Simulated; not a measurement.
**Cd2ReGe2Se: a bulk modulus from differences**

It was reached by relaxing an invented guess, and it needn't be the stable form of this composition.

Theory: DFT PBE, scalar-relativistic, plane waves, PAW. Plane waves to 420 eV, a 12×12×4 mesh through Γ for the 6-atom cell and 0.10 eV Gaussian smearing; no spin polarisation.

```
Cd Re Ge Se
1.0
     3.99325    0.00000    0.00000
    -1.99663    3.45826    0.00000
     0.00000    0.00000    9.26713
Cd Re Ge Se
2 1 2 1
Direct
  0.00000 0.00000 0.68085
  0.00000 0.00000 0.31915
  0.00000 0.00000 0.00000
  0.33333 0.66667 0.86775
  0.33333 0.66667 0.13225
  0.66667 0.33333 0.50000
```

The cell was set to several volumes, with shape and atoms relaxed at each where symmetry leaves them free. Pressure is positive in compression, and energies count from the lowest row. No row has a gap on its mesh.

| row | V (Å³/atom) | P (GPa) | ΔE (meV/atom) |
| --- | --- | --- | --- |
| 1 | 18.770 | 13.70 | 96.8 |
| 2 | 19.410 | 9.35 | 51.0 |
| 3 | 20.050 | ? | ? |
| 4 | 20.689 | 2.59 | 4.9 |
| 5 | 21.329 | 0.00 | 0.0 |
| 6 | 21.969 | -2.18 | 4.5 |
| 7 | 22.609 | -4.01 | 17.1 |
| 8 | 23.462 | -6.00 | 44.0 |

**Question.** Find B = −V·ΔP/ΔV from rows 4 and 6 and from rows 1 and 2, and from the two its slope B′ and its value B0 at zero pressure.

**Answer.** Rows 4 and 6 give −(20.689 + 21.969)/2 × (-2.18 − (2.59))/(21.969 − 20.689) = 79.5 GPa at a mean pressure of 0.20 GPa. Rows 1 and 2 give −(18.770 + 19.410)/2 × (9.35 − (13.70))/(19.410 − 18.770) = 129.8 GPa at a mean pressure of 11.52 GPa. So B′ = (129.8 − 79.5)/(11.52 − (0.20)) = 4.44 and B0 = 79.5 − 4.44 × (0.20) = 78.6 GPa. A third-order Birch–Murnaghan fit to all the energies gives B0 = 79.1 GPa and B′ = 4.8.

**Question.** Estimate the pressure and energy of row 3.

**Answer.** From row 5, V0 = 21.329 × (1 + (0.00)/78.6) = 21.329 Å³/atom. Murnaghan's form P = (B0/B′)·[(V0/V)^B′ − 1] gives (78.6/4.44) × [(21.329/20.050)^4.44 − 1] = 5.59 GPa; the computed pressure is 5.67 GPa, so the estimate is off by -0.08 GPa. The work of compression from row 4, with the mean of the two pressures, gives ΔE = 4.9 + (5.59 + 2.59)/2 × (20.689 − 20.050)/160.2 × 1000 = 21.2 meV/atom (1 eV/Å³ = 160.2 GPa); the computed value is 21.2 meV/atom.

Spin–orbit coupling, which can matter for Re, is left out. All volumes keep the k mesh of the relaxed cell. Symmetry constrained the relaxation, so the result can be a saddle point.

Wall time of the runs with 6 atoms in the input, where recorded: PBE cell relaxation (2 runs), 2.3 to 3.6 min each; PBE fixed-volume relaxation (7 runs), 3.1 to 4.1 min each. They ran on one thread of Arm Neoverse V1. Launch command: `dft run input.yaml --threads 1 --pin off --max-ram 2560MiB --backend cpu --events-out ev --progress --plain --runs-dir out`. The times give a sense of scale, and aren't a controlled comparison. The hosts were shared, and the program was a development build.
